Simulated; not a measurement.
**Trial structures of PC: starts and ends**

The calculation used an electronic-structure code, DFT PBE, scalar-relativistic, plane waves, PAW. All cells share a 420 eV cutoff and Γ-centred k meshes spaced about 0.3 Å⁻¹ or finer (0.25 for metals, 2π included). No spin polarisation in the final relaxations.

Each guess was relaxed in cell and atoms at zero pressure, within the symmetry of its start. Temperature and zero-point effects are left out. Coordination counts C atoms around P (those within 1.25 times the shortest such distance or 1.15 times the sum of covalent radii, 1.27 where that leaves under three).

```tsv
guess	made from	start group	V start (Å³/atom)	end group	V end (Å³/atom)	coordination at the end	gap on mesh (eV)	E over the lowest end (meV/atom)
1	a cell proposed by chemical analogy	P-3m1	14.0	P-3m1	15.0	P 3	1.84	0
2	a cell proposed by chemical analogy	R3m	14.0	?	?	?	?	?
3	a cell proposed by chemical analogy	P2/m	14.6	P2/m	17.2	P 2	0.19	53
4	a cell proposed by chemical analogy	P-6m2	14.0	P-6m2	14.7	P 3	1.80	17
5	a cell proposed by chemical analogy	P6_3/mmc	14.0	P6_3/mmc	14.6	P 3	1.75	17
```

Guess 2 as it starts:

```cif
data_structure
_symmetry_space_group_name_H-M 'R3m:H'
_symmetry_Int_Tables_number 160
_cell_length_a 2.9847
_cell_length_b 2.9847
_cell_length_c 21.8389
_cell_angle_alpha 90.000
_cell_angle_beta 90.000
_cell_angle_gamma 120.000
_cell_volume 168.48
loop_
_atom_site_label
_atom_site_type_symbol
_atom_site_symmetry_multiplicity
_atom_site_Wyckoff_symbol
_atom_site_fract_x
_atom_site_fract_y
_atom_site_fract_z
_atom_site_occupancy
P1 P 3 a 0.33333 0.66667 0.25517 1
P2 P 3 a 0.66667 0.33333 0.07823 1
C1 C 3 a 0.66667 0.33333 0.29643 1
C2 C 3 a 0.00000 0.00000 0.03690 1
```

Question: Predict the end of this guess and its energy over the lowest end.

Answer: It ends in space group R3m (No. 160), with a = 2.896 Å, c = 24.215 Å, 14.7 Å³/atom and a gap of 1.80 eV; its coordination is P 3. It lies 17 meV/atom over the lowest end, within the noise of guess 5 and within the noise of guess 4. Counting C atoms around P, this end and the lowest (guess 1) both have P 3. This end and the lowest (guess 1) both hold C–C pairs.

```
P C
1.0
     1.44789    0.83594    8.07181
    -1.44789    0.83594    8.07181
     0.00000   -1.67188    8.07181
P C
2 2
Direct
  0.59859 0.59859 0.59859
  0.73477 0.73477 0.73477
  0.96795 0.96795 0.96795
  0.03208 0.03208 0.03208
```

Formation energies are uncorrected and refer to the elements' standard structures at the same level. The references include black phosphorus.

Question: Is the lowest end bound against the elements?

Answer: No: its formation energy is +0.356 eV/atom. It can't be a ground state, since the elements alone are lower.

No dispersion correction is applied, so the spacing and binding between layers, chains or molecules are poorly described (P-3m1, P6_3/mmc, R3m, P-6m2, P2/m), and this can change margins and order among such cells. Kohn–Sham gaps at this level usually fall short of measured ones. The reference forms of C and P are held partly by dispersion forces, which this level lacks. With atoms moved at random, P-3m1, P6_3/mmc and R3m came back. Without a clear test, and held by symmetry: P-6m2 and P2/m. A lower structure may well exist outside this small set. Some types were kept out of the candidates beforehand, so the set may lack a known form.

Timing: 10 of the runs behind this (PBE cell relaxation; inputs of 4 to 8 atoms) took 3.5 s to 1.7 min of wall time each (median 16 s), on one thread of Intel Xeon 6975P-C (Granite Rapids). Launch command: `dft run input.yaml --threads 1 --pin off --max-ram 2560MiB --backend cpu --events-out ev --progress --plain --runs-dir out`. The hosts were shared with other jobs. The program was a development build.
